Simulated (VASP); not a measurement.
# Si63C64 (a cell with a defect) in VASP: hyperfine couplings with PBE

Aim: the hyperfine couplings of Si63C64 (a cell with a defect) with PBE.

All numbers are computed with VASP 6.6.1; they aren't measurements. Logs are shortened: lines on timing, memory, paths and dates and some standing lists are left out, and cuts for length are marked.

### 1 The structure

The cell holds a defect, 127 atoms: a = 12.376 Å, b = 12.376 Å, c = 10.130 Å, α = 90.00°, β = 90.00°, γ = 120.00°.

The cell was built by a generator and needn't be a form met in nature.

### 2 Hyperfine couplings, PBE, collinear spin, ferromagnetic start

Contents of INCAR:

```
  PREC = Accurate
  ENCUT = 420
  EDIFF = 1E-7
  ISMEAR = 0
  SIGMA = 0.01
  LREAL = F
  LASPH = T
  NELM = 100
  ALGO = Normal
  ISIF = 2
  LWAVE = F
  LCHARG = F
  ISPIN = 2
  MAGMOM = 0 0 0 0 0 0 0 0 0 0 0 0 0 0 0 0 0 0 0 0 0 0 0 0 0 0 0 0 0 0 0 0 0 0 0 0 0 0 0 0 0 0 0 0 0 0 0 0 0 0 0 0 0 0 0 0 0 0 0 0 0 0 0 0.75 0 0 0.75 0 0 0 0 0 0 0 0 0 0 0 0 0 0 0 0 0 0 0 0 0 0 0 0 0 0 0 0 0 0 0 0 0 0 0 0 0 0 0 0 0 0 0 0 0 0 0 0.75 0 0 0 0 0 0 0 0 0 0 0 0.75
  LORBIT = 11
  NUPDOWN = 3
  GGA = PE
  LHYPERFINE = T
  NELECT = 509
  ISYM = 0
  NCORE = 4
  LDMATRIX = T
  NGYROMAG = -8.4655 10.7084
  LEFG = T
```

Contents of KPOINTS:

```
regular mesh
0
Gamma
  1 1 1
```

Contents of POSCAR:

```
Si63C64
1.0
   12.3760000000      0.0000000000      0.0000000000
   -6.1880000000     10.7179304000      0.0000000000
    0.0000000000      0.0000000000     10.1300000000
Si C
63 64
Direct
    0.0833994000      0.1667988000      0.2489591000
    1.0000000000      1.0000000000      0.4986957000
    0.1666646000      0.0833323000      0.7503127000
    0.0004478000      0.2492700000      0.0002163000
    0.0833626000      0.4166779000      0.2496608000
    0.0004484000      0.2503973000      0.4999127000
[... 119 lines left out ...]
    0.7496896000      0.7500039000      0.6862936000
    0.9080248000      0.8160496000      0.9314908000
```

Potentials or basis: VASP PAW PBE potentials, release 64 (Si, C).

On the command line:

```console
cat potpaw_PBE.64/Si/POTCAR potpaw_PBE.64/C/POTCAR > POTCAR
mpirun -np 8 vasp_std > vasp.out
```

OUTCAR:

```text
PREC = Accurate
   ENCUT = 420
   EDIFF = 1E-7
   ISMEAR = 0
   LREAL = F
   LASPH = T
   NELM = 100
   ISIF = 2
   ISPIN = 2
   LORBIT = 11
   NUPDOWN = 3
   GGA = PE
   NELECT = 509
   ISYM = 0

 ion  position               nearest neighbor table
   1  0.083  0.167  0.249-  64 1.84  68 1.89  84 1.89  65 1.92   4 3.08  20 3.08  17 3.09  49 3.09
                             5 3.09  21 3.09  13 3.10  61 3.10   2 3.10  22 3.11   6 3.11
   2  0.000  0.000  0.499-  77 1.90 125 1.90  65 1.90  66 1.91  22 3.10  18 3.10  50 3.10  62 3.10
                             6 3.10  14 3.10  13 3.10   1 3.10  61 3.10   3 3.11  63 3.11  51 3.11
   3  0.167  0.083  0.750-  67 1.84  66 1.90  82 1.90  86 1.90  19 3.09  23 3.09   7 3.09  15 3.09
                            16 3.09  20 3.09  51 3.09  63 3.09  18 3.10  22 3.10   2 3.11
   4  0.000  0.249  0.000- 115 1.83  71 1.89  68 1.90 119 1.91  20 3.07   1 3.08  48 3.09  49 3.09
                            51 3.09  24 3.10   5 3.10  52 3.10   7 3.10  55 3.10   8 3.11
   5  0.083  0.417  0.250-  68 1.89  72 1.89  88 1.90  69 1.91   1 3.09   8 3.09  21 3.09  53 3.09
                            25 3.09   9 3.09  49 3.09  24 3.10   6 3.10   4 3.10  10 3.10  26 3.10
   6  0.000  0.250  0.500-  65 1.88  70 1.89  69 1.89 113 1.90  22 3.09  26 3.09   7 3.09  10 3.09
                            54 3.09   2 3.10  55 3.10   5 3.10  50 3.10  51 3.10  49 3.11   1 3.11
   7  0.166  0.333  0.749-  86 1.89  70 1.89  90 1.90  71 1.91  55 3.09  23 3.09   3 3.09  51 3.09
                            22 3.09   6 3.09  26 3.10  11 3.10  27 3.10   4 3.10  20 3.10  24 3.10
   8  0.000  0.500  0.000- 119 1.88 123 1.88  75 1.89  72 1.90  24 3.09  28 3.09   5 3.09   9 3.09
                            53 3.09  52 3.10  56 3.10  11 3.10  55 3.10  59 3.10   4 3.11  12 3.11
   9  0.083  0.667  0.250-  76 1.89  72 1.89  92 1.90  73 1.91  13 3.09   8 3.09  29 3.09  53 3.09
[... 159 lines left out ...]
 114  0.750  1.000  0.686-  50 1.89  47 1.89  35 1.89  51 1.90
 115  0.908  0.092  0.931-  48 1.83   4 1.83  51 1.84
 116  0.750  0.250  0.187-  33 1.90  53 1.90  49 1.90  52 1.90
 117  0.833  0.417  0.438-  54 1.89  58 1.89  10 1.90  53 1.91
 118  0.750  0.250  0.687-  39 1.90  54 1.90  35 1.90  55 1.90
 119  0.917  0.334  0.938-   8 1.88  52 1.89  55 1.91   4 1.91
 120  0.750  0.500  0.187-  37 1.90  53 1.90  57 1.90  56 1.90
 121  0.833  0.667  0.438-  58 1.89  14 1.90  62 1.90  57 1.91
 122  0.750  0.500  0.687-  39 1.90  58 1.90  59 1.90  43 1.90
 123  0.917  0.583  0.938-   8 1.88  56 1.89  59 1.91  12 1.91
 124  0.750  0.750  0.187-  41 1.89  61 1.89  57 1.89  60 1.90
 125  0.832  0.916  0.439-  50 1.88  62 1.88   2 1.90  61 1.92
 126  0.750  0.750  0.686-  62 1.89  47 1.89  43 1.89  63 1.90
 127  0.908  0.816  0.931-  12 1.83  60 1.83  63 1.84

[... 1413 lines left out ...]
----------------------------------------------------------------------

 Fermi contact (isotropic) hyperfine coupling parameter (MHz)
 -------------------------------------------------------------
  ion      A_pw      A_1PS     A_1AE     A_1c      A_tot
 -------------------------------------------------------------
   1      -0.036    -0.036     5.980     0.003     5.980
   2      -0.007    -0.007    -1.272    -0.036    -1.272
   3      -0.036    -0.036     5.784    -0.006     5.784
   4      -0.038    -0.038     7.500     0.024     7.500
   5      -0.002    -0.002     0.424     0.002     0.424
   6       0.008     0.008     0.122     0.019     0.123
[... 119 lines left out ...]
 126       0.339     0.341     1.580    -0.593     1.577
 127      10.806    10.884    46.140   -19.043    46.062
 -------------------------------------------------------------

 Dipolar hyperfine coupling parameters (MHz)
 ---------------------------------------------------------------------
  ion      A_xx      A_yy      A_zz      A_xy      A_xz      A_yz
 ---------------------------------------------------------------------
   1       0.184    -0.257     0.073    -0.000     0.000     0.304
   2       0.262     0.262    -0.524    -0.000    -0.000    -0.000
   3       0.009     0.187    -0.197    -0.154    -0.457    -0.264
   4       0.145    -0.333     0.188     0.104    -0.035    -0.043
   5       0.049    -0.011    -0.038     0.070    -0.010    -0.060
   6      -0.049     0.179    -0.129     0.210     0.210    -0.111
[... 119 lines left out ...]
 126      -0.087    -0.429     0.516     0.347     0.764     0.223
 127     -16.142    27.423   -11.281    -0.000     0.000    14.898
 ---------------------------------------------------------------------

 Total hyperfine coupling parameters after diagonalization (MHz)
 (convention: |A_zz| > |A_xx| > |A_yy|)
 ----------------------------------------------------------------------
  ion      A_xx      A_yy      A_zz     asymmetry (A_yy - A_xx)/ A_zz
 ----------------------------------------------------------------------
   1       6.165     5.542     6.234      -0.100
   2      -1.010    -1.010    -1.796      -0.000
   3       6.061     5.115     6.177      -0.153
   4       7.633     7.143     7.723      -0.063
   5       0.412     0.327     0.532      -0.161
   6      -0.268     0.209     0.427       1.116
[... 119 lines left out ...]
 126       1.175     0.850     2.707      -0.120
 127      29.920    29.711    78.555      -0.003
 ---------------------------------------------------------------------

 Spin-spin contribution to zero-field splitting tensor (MHz)
 ---------------------------------------------------------------
      D_xx      D_yy      D_zz      D_xy      D_xz      D_yz
 ---------------------------------------------------------------
      8.768     8.766   -17.534    -0.002    -0.000     0.000
 ---------------------------------------------------------------

 after diagonalization
 ---------------------------------------------
     D_diag          eigenvector (x,y,z)
 ---------------------------------------------
      8.765       0.559     0.829     0.000
      8.770       0.829    -0.559    -0.000
    -17.534       0.000    -0.000     1.000
---------------------------------------------

 total charge

# of ion       s       p       d       tot
------------------------------------------
    1        0.704   0.974   0.000   1.678
    2        0.701   0.952   0.000   1.654
    3        0.704   0.973   0.000   1.678
    4        0.704   0.975   0.000   1.679
    5        0.705   0.966   0.000   1.670
    6        0.703   0.969   0.000   1.672
[... 119 lines left out ...]
  126        0.834   1.710   0.000   2.544
  127        0.862   1.629   0.000   2.491
--------------------------------------------------
tot         97.866 169.865   0.000 267.731

 magnetization (x)

# of ion       s       p       d       tot
------------------------------------------
    1       -0.002  -0.004   0.000  -0.006
    2        0.000  -0.001   0.000  -0.001
    3       -0.002  -0.004   0.000  -0.006
    4       -0.002  -0.004   0.000  -0.007
    5       -0.000  -0.000   0.000  -0.000
    6        0.000   0.001   0.000   0.001
[... 119 lines left out ...]
  126        0.001   0.009   0.000   0.009
  127        0.022   0.277   0.000   0.298
--------------------------------------------------
tot          0.095   1.431   0.000   1.526
```

OSZICAR:

```text
N       E                     dE             d eps       ncg     rms          rms(c)
DAV:   1     0.147032105438E+04    0.14703E+04   -0.20559E+05  1296   0.121E+03
DAV:   2    -0.879105523481E+03   -0.23494E+04   -0.22385E+04  1584   0.233E+02
[... 11 lines left out ...]
DAV:  14    -0.938812474671E+03   -0.36216E-04   -0.95335E-05  1480   0.173E-02    0.179E-02
DAV:  15    -0.938812484257E+03   -0.95858E-05   -0.15658E-05  1408   0.737E-03    0.712E-03
DAV:  16    -0.938812488755E+03   -0.44983E-05   -0.30178E-06  1456   0.354E-03    0.367E-03
DAV:  17    -0.938812490793E+03   -0.20380E-05   -0.91103E-07  1368   0.174E-03    0.199E-03
DAV:  18    -0.938812490939E+03   -0.14582E-06   -0.10658E-07   872   0.718E-04    0.108E-03
DAV:  19    -0.938812491049E+03   -0.10997E-06   -0.77108E-08   744   0.491E-04    0.447E-04
DAV:  20    -0.938812491142E+03   -0.92572E-07   -0.12682E-08   736   0.227E-04
   1 F= -.93881249E+03 E0= -.93881249E+03  d E =-.535068E-41  mag=     3.0000
```

Wall time 39 min (8 MPI ranks of Intel Xeon Platinum 8375C at 2.90GHz (Ice Lake), shared host); peak memory 0.36 GiB.

Results:

```
Free energy                                           : -938.8125 eV
Largest force                                         : 0.008 eV/Å
Net moment                                            : 3.00 μB per cell
Site moments                                          : Si -0.01, -0.00, +0.00, +0.01; C +0.31, +0.02, +0.03, +0.30, +0.00, +0.01, -0.00 μB
Valence electrons inside the program's atomic spheres : Si 1.68, 1.65, 1.67; C 2.49, 2.54, 2.53
```

Forces in eV/Å, atoms in the order of the input:
```
Si   0.000  0.002  0.002
Si   0.000  0.000  0.001
Si  -0.001  0.000  0.003
Si   0.001 -0.001  0.000
Si  -0.001 -0.002 -0.001
Si  -0.002 -0.001  0.003
Si   0.000 -0.003 -0.003
Si  -0.006 -0.003  0.002
Si  -0.002  0.000 -0.001
Si  -0.003 -0.002  0.001
Si  -0.004 -0.003 -0.004
Si   0.000  0.001  0.000
Si   0.002 -0.001  0.002
Si  -0.001 -0.001  0.003
Si  -0.003  0.001 -0.003
Si  -0.001 -0.001  0.000
Si  -0.001  0.000  0.000
Si   0.000  0.002  0.003
Si  -0.003 -0.001  0.001
Si  -0.001  0.000  0.000
Si   0.001 -0.002 -0.001
Si   0.002 -0.001  0.003
Si  -0.002 -0.002  0.001
Si   0.000 -0.003 -0.001
Si   0.000  0.000 -0.006
Si   0.000 -0.002 -0.004
Si   0.004 -0.003 -0.004
Si  -0.003  0.002 -0.001
Si  -0.001  0.002 -0.001
Si  -0.002  0.001 -0.004
Si   0.000  0.005 -0.004
Si   0.000  0.007  0.002
Si   0.000  0.003  0.002
Si   0.000  0.003  0.001
Si   0.003 -0.001  0.001
Si  -0.001  0.000  0.003
Si   0.003 -0.002  0.002
Si   0.004  0.002  0.002
Si   0.000  0.000 -0.003
Si   0.006 -0.003  0.002
Si   0.002  0.000 -0.001
Si   0.003 -0.002  0.001
Si   0.001  0.003  0.001
Si   0.003  0.002 -0.001
Si   0.001  0.002 -0.001
Si   0.002  0.001 -0.004
Si   0.003  0.001 -0.003
Si   0.001 -0.001  0.000
Si   0.001  0.000  0.000
Si   0.000  0.002  0.003
Si   0.001  0.000  0.003
Si   0.001  0.000  0.003
Si  -0.003 -0.002  0.002
Si  -0.004  0.002  0.002
Si   0.002 -0.002  0.001
Si   0.000  0.001  0.003
Si   0.000  0.001  0.000
Si   0.000 -0.005  0.002
Si  -0.001  0.003  0.001
Si   0.000  0.001  0.000
Si  -0.002 -0.001  0.002
Si   0.001 -0.001  0.003
Si   0.000  0.001  0.003
C    0.000  0.000  0.006
C    0.000 -0.004  0.003
C    0.000  0.000  0.002
C    0.001  0.000  0.004
C    0.000 -0.002  0.001
C    0.001 -0.002 -0.004
C   -0.001  0.001 -0.001
C    0.000  0.004  0.001
C    0.003  0.002 -0.002
C   -0.001  0.002 -0.004
C    0.000  0.000 -0.001
C    0.003  0.002  0.001
C   -0.002  0.001  0.001
C   -0.004  0.002  0.003
C    0.000 -0.002 -0.001
C    0.003 -0.002  0.001
C   -0.002  0.001  0.001
C   -0.004 -0.003 -0.002
C    0.002  0.000 -0.001
C    0.000  0.000  0.001
C    0.000 -0.002  0.001
C   -0.001 -0.002 -0.004
C    0.001  0.001 -0.001
C    0.000  0.000  0.001
C    0.000  0.000 -0.007
C    0.000  0.000 -0.003
C    0.000  0.001  0.002
C   -0.003  0.002  0.001
C    0.000  0.000 -0.007
C   -0.002  0.000 -0.004
C    0.001  0.000  0.002
C    0.000 -0.003  0.001
C    0.000 -0.004 -0.002
C    0.000 -0.008  0.000
C    0.000  0.000 -0.001
C    0.000  0.000  0.001
C    0.000  0.000 -0.004
C   -0.007  0.004  0.000
C   -0.001 -0.001  0.002
C    0.000  0.000  0.005
C   -0.003  0.002 -0.002
C    0.001  0.002 -0.004
C    0.000  0.000 -0.001
C    0.000  0.000  0.001
C    0.000  0.000 -0.007
C    0.002  0.000 -0.004
C   -0.001  0.000  0.002
C   -0.003 -0.002  0.001
C    0.002  0.001  0.001
C    0.004 -0.003 -0.002
C   -0.002  0.000 -0.001
C   -0.001  0.000  0.004
C    0.000  0.000 -0.004
C    0.007  0.004  0.000
C    0.001 -0.001  0.002
C    0.000  0.000  0.001
C    0.000 -0.001 -0.004
C    0.000  0.005 -0.002
C    0.000  0.002  0.002
C    0.000  0.000  0.001
C    0.002  0.001  0.001
C    0.004  0.002  0.003
C    0.000 -0.002 -0.001
C    0.000 -0.001  0.004
```

Caveat: the cell carries a net charge on a neutralising background, which shifts energy and pressure; the total moment is fixed, so each spin has its own Fermi level.
